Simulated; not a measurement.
Level of theory: DFT PBE, scalar-relativistic, plane waves, PAW. Settings: cutoff 420 eV, Γ-centred meshes spaced at most about 0.3 Å⁻¹, and about 0.25 Å⁻¹ or finer for metals (2π included), Gaussian smearing. Spin is collinear.

Each guess is relaxed in cell and atoms at zero pressure, on a coarse mesh first where it starts far from rest and then on a converged one. The steps can't lower the symmetry of the start, but it can rise. Energies are static (0 K, no zero-point motion).

Two unrelaxed guesses for CoW₂:

A. (collinear spin from parallel moments)

```xyz
3
Lattice="2.7707 0.0000 0.0000 -1.3853 2.3995 0.0000 0.0000 0.0000 6.7867" Properties=species:S:1:pos:R:3 pbc="T T T"
Co    0.0000    0.0000    0.0000
W     0.0000    1.5997    4.5245
W     1.3853    0.7998    2.2622
```

B. (collinear spin from parallel moments)

```xyz
6
Lattice="2.7344 0.0000 0.0000 -1.3672 2.3681 0.0000 0.0000 0.0000 13.9360" Properties=species:S:1:pos:R:3 pbc="T T T"
Co    0.0000    1.5787   10.4520
Co    1.3672    0.7893    3.4840
W     0.0000    1.5787    1.1613
W     0.0000    1.5787    5.8067
W     1.3672    0.7893    8.1293
W     1.3672    0.7893   12.7747
```

Problem. Which guess leads to the lower structure, and by how much?

Solution. B ends lower, by 26 meV/atom. A: P-3m1 at 15.0 Å³/atom → P-3m1 at 14.6 Å³/atom; B: P6_3/mmc at 15.0 Å³/atom → P6_3/mmc (2H molybdenite type) at 14.5 Å³/atom. Counting all near atoms (those within 1.25 times the shortest distance at each site), the end of A and the end of B both have Co 12, W 12. End of A. Conventional cell: a = 2.740 Å, c = 6.742 Å. Co is surrounded by 6 W at 2.65 Å and 6 Co at 2.74 Å; W is surrounded by 3 Co at 2.65 Å, 6 W at 2.74 Å and 3 W at 2.95 Å. End of B. Conventional cell: a = 2.752 Å, c = 13.272 Å. Co has 6 W at 2.62 Å and 6 Co at 2.75 Å; around W lie 3 Co at 2.62 Å, 6 W at 2.75 Å and 3 W at 2.94 Å.

Ends held by symmetry can be saddle points. Even the lowest of the cells shown lies +0.30 eV/atom against the elements. The k mesh leaves some 4 meV/atom of noise in the energy of each metallic cell. Spin–orbit coupling, which can matter for W, is left out. The magnetic state reached may not be the lowest. Some structure types and database cells were kept out of the candidates from the start, so a known form may be missing.
